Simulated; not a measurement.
All numbers below come from DFT PBE, scalar-relativistic, plane waves, PAW. Cutoff 420 eV, Γ-centred meshes of about 0.25 Å⁻¹ or finer for metals and 0.3 Å⁻¹ for insulators (2π included), Gaussian smearing. No spin polarisation.

Relaxed forms of BiSbS4:

Cell 1.

```
CELL_PARAMETERS angstrom
-3.19340 3.19340 7.36041
3.19340 -3.19340 7.36041
3.19340 3.19340 -7.36041
ATOMIC_POSITIONS crystal
Sb 0.00000 0.00000 0.00000
Sb 0.75000 0.25000 0.50000
Bi 0.25000 0.75000 0.50000
Bi 0.50000 0.50000 0.00000
S 0.65177 0.09605 0.92490
S 0.17114 0.72686 0.07509
S 0.90395 0.82886 0.55572
S 0.27314 0.34823 0.44428
S 0.57886 0.52314 0.42490
S 0.84605 0.42114 0.94428
S 0.09823 0.15395 0.57510
S 0.47686 0.90177 0.05572
```

Cell 2.

```
CELL_PARAMETERS angstrom
6.72181 0.00000 0.00000
0.00000 3.81626 0.00000
-0.24940 0.00000 6.81100
ATOMIC_POSITIONS crystal
Sb 0.00000 0.50000 0.50000
Bi 0.00000 0.00000 0.00000
S 0.77699 0.00000 0.63611
S 0.22301 0.00000 0.36389
S 0.22733 0.50000 0.79983
S 0.77267 0.50000 0.20017
```

Q: How do gap and energy differ between these forms?

A: Gaps on the mesh: 0.43 eV for cell 1, none for cell 2. Lowest in energy is cell 2; cell 1 lies 79 meV/atom higher. The widest gap doesn't belong to the lowest form. Counting S atoms around Bi and Sb (those within 1.25 times the shortest such distance or 1.15 times the sum of covalent radii, 1.27 where that leaves under three): cell 1 (I4_1/a, 25.0 Å³/atom) has Bi 8, Sb 4; cell 2 (P2/m, 29.1 Å³/atom) has Bi 6, Sb 6.

Gaps are read on each cell's k mesh and can be smaller between its points; Kohn–Sham gaps at this level usually fall short of measured ones, and a small gap can close altogether. No dispersion correction is applied, so the spacing and binding between layers, chains or molecules are poorly described (P2/m), and this can change margins and order among such cells. These runs have no spin–orbit coupling, which can matter for Bi and Sb. The zero gap of P2/m may come from the functional, which often closes small gaps. With atoms moved at random, cell 2 came back. Cell 1 had no clear such test and can be a saddle point. Some structure types and database cells were kept out of the candidates from the start, so a known form may be missing.

Wall times, where recorded: PBE cell relaxation (2 runs, 6 to 12 atoms), 2 to 14 min each on one thread; PBE phonon run, 13 min on 3 threads. They ran on AMD EPYC (Zen 3). Launch command of the longest: `dft run input.yaml --threads 1 --pin off --max-ram 2560MiB --backend cpu --events-out ev --progress --plain --runs-dir out`. This isn't a like-for-like benchmark. The hosts were shared with other jobs. The program was a development build.
